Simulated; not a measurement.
All numbers below come from DFT PBE, scalar-relativistic, plane waves, PAW. All cells share a 420 eV cutoff and Γ-centred k meshes spaced at most about 0.3 Å⁻¹ (about 0.25 or finer for metals, 2π included). No spin polarisation.

All energies are static (0 K, no zero-point motion).

Two forms of ZnCdSe4S2 were relaxed alike.

A.

Space group P-4m2 (No. 115). a = 4.446 Å, b = 4.446 Å, c = 12.360 Å, α = 90.00°, β = 90.00°, γ = 90.00°
```tsv
atom	site	symmetry	x	y	z
Zn	1a	-4m2	0.0000	0.0000	0.0000
Cd	1b	-4m2	0.5000	0.5000	0.0000
Se	2g	2mm.	0.0000	0.5000	0.1194
Se	2f	2mm.	0.5000	0.5000	0.5877
S	2e	2mm.	0.0000	0.0000	0.5767
```

B.

Space group P-4m2 (No. 115). a = 4.480 Å, b = 4.480 Å, c = 12.116 Å, α = 90.00°, β = 90.00°, γ = 90.00°
| atom | site | symmetry | x | y | z |
| --- | --- | --- | --- | --- | --- |
| Zn | 1a | -4m2 | 0.0000 | 0.0000 | 0.0000 |
| Cd | 1b | -4m2 | 0.5000 | 0.5000 | 0.0000 |
| Se | 2e | 2mm. | 0.0000 | 0.0000 | 0.5907 |
| Se | 2f | 2mm. | 0.5000 | 0.5000 | 0.5907 |
| S | 2g | 2mm. | 0.0000 | 0.5000 | 0.1010 |

Question: Which placement of the atoms is lower in energy, and by how much?

Answer: A is lower, by 21 meV/atom. The two share one framework of sites and differ in which element sits where. A has space group P-4m2 (No. 115), 30.5 Å³/atom and a gap of 0.03 eV on its mesh; B has space group P-4m2 (No. 115), 30.4 Å³/atom and no gap. Counting S or Se atoms around Cd and Zn (for each partner element, those within 1.25 times its shortest distance or 1.15 times the sum of covalent radii, where it is the nearest in units of that sum or under 1.3), A and B both have Zn 4, Cd 4. A holds Se–Se pairs (shortest 2.17 Å) and S–S pairs (shortest 1.90 Å); B holds Se–Se pairs (shortest 2.20 Å). In A, Zn is surrounded by 4 Se at 2.67 Å and 4 Cd at 3.14 Å; Cd has 4 Se at 2.67 Å and 4 Zn at 3.14 Å; Se on its first site is surrounded by 2 Cd at 2.67 Å and 2 Zn at 2.67 Å; around S lies 1 S at 1.90 Å; 1 more site not described. In B, around Zn lie 4 S at 2.55 Å and 4 Cd at 3.17 Å; around Cd lie 4 S at 2.55 Å and 4 Zn at 3.17 Å; Se on its first site has 1 Se at 2.20 Å; around S lie 2 Cd at 2.55 Å and 2 Zn at 2.55 Å; 1 more site not described. Both come from invented guesses. The lowest form computed isn't among them: it has space group Pm (No. 6), 27.4 Å³/atom and lies 18 meV/atom below the best shown.

The k mesh leaves some 4 meV/atom of noise in the energy of each metallic cell. Weakly bound directions are ill-defined at this level, which has no dispersion term (P-4m2 at 30.5 Å³/atom, P-4m2 at 30.4 Å³/atom), and this can change margins and order among such cells. Cells relaxed within their symmetry can be saddle points.
